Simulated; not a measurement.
**Electric field gradients in InP under strain**

The cell is an entry of the Crystallography Open Database (COD), relaxed with PBE at fixed cell and then changed (z stretched by 3 %, ions relaxed).

```yaml
crystal:
  lattice:
    - [0.00000, 2.93435, 3.02238]
    - [2.93435, 0.00000, 3.02238]
    - [2.93435, 2.93435, 0.00000]
  atoms:
    - { symbol: In, position: [0.00000, 0.00000, 0.00000] }
    - { symbol: P, position: [0.25000, 0.25000, 0.25000] }
```

Atoms are numbered from 1 in the order listed; like atoms form one site, named after its first atom.

Method: Kohn–Sham DFT, PBE, plane waves and PAW, scalar-relativistic, 420 eV cutoff, Γ-centred 13×13×13 k-points, Fermi–Dirac smearing 0.02 eV.

C_Q = eQV_zz/h, which is 24.18 MHz for Q = 1 b and V_zz = 10²¹ V/m²; η = (V_xx − V_yy)/V_zz.

¹¹⁵In: I = 9/2, Q = 772.0 mb. Quadrupole moments are those of Pyykkö's year-2017 table.

Task: What field gradients does the calculation give at each kind of site?

Result: 

```csv
site,atoms (order as listed),first shell,V_zz (10²¹ V/m²),η,C_Q (MHz)
In,1,4 P at 2.57 Å,-1.14,0.00,-21.2
P,2,4 In at 2.57 Å,0.39,0.00,–
```

An axis of threefold or higher order runs through In and P, so V_zz lies along it and η is zero.

P has no stable isotope with a ground-state quadrupole moment in the table, so no C_Q is given.

Without spin–orbit coupling (the program notes it for In) the gradients can shift by some per cent, and by up to a factor of two, as the program warns. With a gap of 0.5 eV on this mesh, the gradients can still move by some per cent as the k-mesh gets denser.

Timing: the run behind this (2 atoms in its input) took 17 s of wall time on one thread of Intel Xeon Platinum 8488C (Sapphire Rapids), with a peak memory of 0.57 GiB. Command: `dft run input.yaml --threads 1 --pin off --max-ram 3072MiB --backend cpu --events-out ev --progress --plain --runs-dir out`. The host was shared, so the time is rough. The program was a development build.
